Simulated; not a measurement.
**Ga started on a Na site in rocksalt NaF, 64 atoms, charge +1**

All numbers come from an electronic-structure code (PAW, plane waves, no spin–orbit coupling) at the single k point (¼, ¼, ¼) without its symmetry partners. The atoms were relaxed with PBEsol in a fixed cell; other functionals are single points on those atoms unless said otherwise. The valence top and gap of the host come from its small cell on a dense mesh, with the band extrema sought between the mesh points, lined up by the mean potential, PBEsol gap 6.20 eV, HSE06 gap 8.50 eV, r²SCAN gap 7.15 eV. The charge correction uses an assumed dielectric constant of 5.1.

Relaxed structure:

```yaml
crystal:
  lattice:
    - [9.26000, 0.00000, 0.00000]
    - [0.00000, 9.26000, 0.00000]
    - [0.00000, 0.00000, 9.26000]
  atoms:
    - { symbol: F, position: [0.25054, 0.99984, 0.99998] }
    - { symbol: F, position: [0.25251, 0.99988, 0.49999] }
    - { symbol: F, position: [0.25255, 0.50005, 0.00002] }
    - { symbol: F, position: [0.26668, 0.50002, 0.49995] }
    - { symbol: F, position: [0.74833, 0.99987, 0.99993] }
    - { symbol: F, position: [0.74642, 0.00010, 0.50004] }
    - { symbol: F, position: [0.74646, 0.49999, 0.99989] }
    - { symbol: F, position: [0.73335, 0.49993, 0.50008] }
    - { symbol: F, position: [0.99948, 0.25107, 0.99994] }
    - { symbol: F, position: [0.99951, 0.25300, 0.50005] }
    - { symbol: F, position: [0.99953, 0.74893, 0.00001] }
    - { symbol: F, position: [0.99955, 0.74691, 0.49999] }
    - { symbol: F, position: [0.49950, 0.25299, 0.00002] }
    - { symbol: F, position: [0.49930, 0.26702, 0.50008] }
    - { symbol: F, position: [0.49944, 0.74684, 0.99975] }
    - { symbol: F, position: [0.49949, 0.73352, 0.50011] }
    - { symbol: F, position: [0.99952, 0.99991, 0.25104] }
    - { symbol: F, position: [0.99950, 0.99988, 0.74887] }
    - { symbol: F, position: [0.99949, 0.50003, 0.25309] }
    - { symbol: F, position: [0.99965, 0.50000, 0.74681] }
    - { symbol: F, position: [0.49945, 0.00006, 0.25308] }
    - { symbol: F, position: [0.49951, 0.99986, 0.74684] }
    - { symbol: F, position: [0.49955, 0.50007, 0.26670] }
    - { symbol: F, position: [0.49934, 0.49990, 0.73330] }
    - { symbol: F, position: [0.25080, 0.25131, 0.25139] }
    - { symbol: F, position: [0.25086, 0.25127, 0.74874] }
    - { symbol: F, position: [0.25085, 0.74861, 0.25133] }
    - { symbol: F, position: [0.25076, 0.74859, 0.74871] }
    - { symbol: F, position: [0.74820, 0.25129, 0.25136] }
    - { symbol: F, position: [0.74816, 0.25135, 0.74870] }
    - { symbol: F, position: [0.74813, 0.74870, 0.25133] }
    - { symbol: F, position: [0.74822, 0.74862, 0.74870] }
    - { symbol: Na, position: [0.99946, 0.99992, 0.00006] }
    - { symbol: Na, position: [0.99957, 0.99993, 0.49993] }
    - { symbol: Na, position: [0.99955, 0.50003, 0.00002] }
    - { symbol: Na, position: [0.99887, 0.49997, 0.49992] }
    - { symbol: Na, position: [0.49962, 0.99979, 0.00004] }
    - { symbol: Na, position: [0.49950, 0.00025, 0.49998] }
    - { symbol: Na, position: [0.49957, 0.49994, 0.00029] }
    - { symbol: Na, position: [0.24848, 0.24896, 0.99993] }
    - { symbol: Na, position: [0.24545, 0.24606, 0.50013] }
    - { symbol: Na, position: [0.24830, 0.75097, 0.99994] }
    - { symbol: Na, position: [0.24577, 0.75381, 0.49994] }
    - { symbol: Na, position: [0.75054, 0.24894, 0.99998] }
    - { symbol: Na, position: [0.75331, 0.24626, 0.50002] }
    - { symbol: Na, position: [0.75058, 0.75096, 0.99991] }
    - { symbol: Na, position: [0.75320, 0.75374, 0.50003] }
    - { symbol: Na, position: [0.24840, 0.00008, 0.24887] }
    - { symbol: Na, position: [0.24842, 0.00001, 0.75119] }
    - { symbol: Na, position: [0.24572, 0.49996, 0.24620] }
    - { symbol: Na, position: [0.24561, 0.49989, 0.75382] }
    - { symbol: Na, position: [0.75048, 0.00000, 0.24910] }
    - { symbol: Na, position: [0.75051, 0.99997, 0.75105] }
    - { symbol: Na, position: [0.75322, 0.49998, 0.24622] }
    - { symbol: Na, position: [0.75322, 0.50004, 0.75382] }
    - { symbol: Na, position: [0.99950, 0.24891, 0.24889] }
    - { symbol: Na, position: [0.99933, 0.24893, 0.75119] }
    - { symbol: Na, position: [0.99941, 0.75103, 0.24892] }
    - { symbol: Na, position: [0.99958, 0.75109, 0.75095] }
    - { symbol: Na, position: [0.49951, 0.24607, 0.24608] }
    - { symbol: Na, position: [0.49954, 0.24605, 0.75397] }
    - { symbol: Na, position: [0.49946, 0.75387, 0.24617] }
    - { symbol: Na, position: [0.49944, 0.75378, 0.75388] }
    - { symbol: Ga, position: [0.49943, 0.50004, 0.50014] }
```

Chemical potentials μ are those of reference phases of the elements at zero temperature by the same functional (the usual solids, diamond for C, grey Sn, and the molecules H2, N2, O2, F2, Cl2, Br2 and S8).

| functional | E(defect) − E(host) − Σ nμ + q·E_VBM (eV) | monopole (eV) | alignment (eV) | formation energy at E_F = VBM (eV) | moment (μB) | wall time, shared host |
| --- | --- | --- | --- | --- | --- | --- |
| PBEsol | -0.73 | 0.43 | 0.08 | -0.22 | 1.0 | 4.1 s on NVIDIA GB200 (relaxation) |
| HSE06 | -1.90 | 0.43 | 0.08 | -1.39 | 1.0 | 20 s on NVIDIA GB200 |
| r²SCAN | -0.74 | 0.43 | 0.08 | -0.23 | 1.0 | 4.7 s on NVIDIA GB200 |

Task: How does the monopole term follow by hand for this cubic cell?

Result: q²·α·e²/(4πε₀)/(2εL) with the Madelung constant α = 2.837 and e²/4πε₀ = 14.40 eV·Å: 1 × 2.837 × 14.40 / (2 × 5.1 × 9.260) = 0.43 eV.

HSE06 one-electron levels near the gap (the ten most localised at most), from the host's valence top, not corrected for the charge's images:

| level (eV) | spin | filling | atoms sharing it | element of the atom with most weight |
| --- | --- | --- | --- | --- |
| -0.03 | up | 1.00 | 12.1 | F |
| -0.02 | down | 1.00 | 12.1 | F |
| -0.02 | up | 1.00 | 21.3 | spread |
| -0.02 | down | 1.00 | 21.4 | spread |
| 0.07 | up | 1.00 | 21.6 | spread |
| 0.07 | up | 1.00 | 21.7 | spread |
| 0.07 | down | 1.00 | 22.0 | spread |
| 0.08 | down | 1.00 | 21.9 | spread |
| 5.06 | up | 1.00 | 4.4 | Ga |
| 6.87 | down | 0.00 | 4.8 | Ga |

r²SCAN one-electron levels near the gap (the ten most localised at most), from the host's valence top, not corrected for the charge's images:

```
level (eV)  spin  filling  atoms sharing it  element of the atom with most weight
     -0.11    up     1.00              17.4                                     F
     -0.11  down     1.00              17.4                                     F
     -0.03    up     1.00              16.4                                     F
     -0.03    up     1.00              16.6                                     F
     -0.03  down     1.00              16.7                                     F
     -0.03  down     1.00              16.9                                     F
     -0.02    up     1.00              12.0                                     F
     -0.02  down     1.00              12.1                                     F
      4.49    up     1.00               4.6                                    Ga
      5.45  down     0.00               4.8                                    Ga
```

All elements are taken at their own reference at once; growth conditions shift these energies, within the limits that competing phases set.

One k point and a cell of this size can leave errors of several tenths of an eV in such numbers.
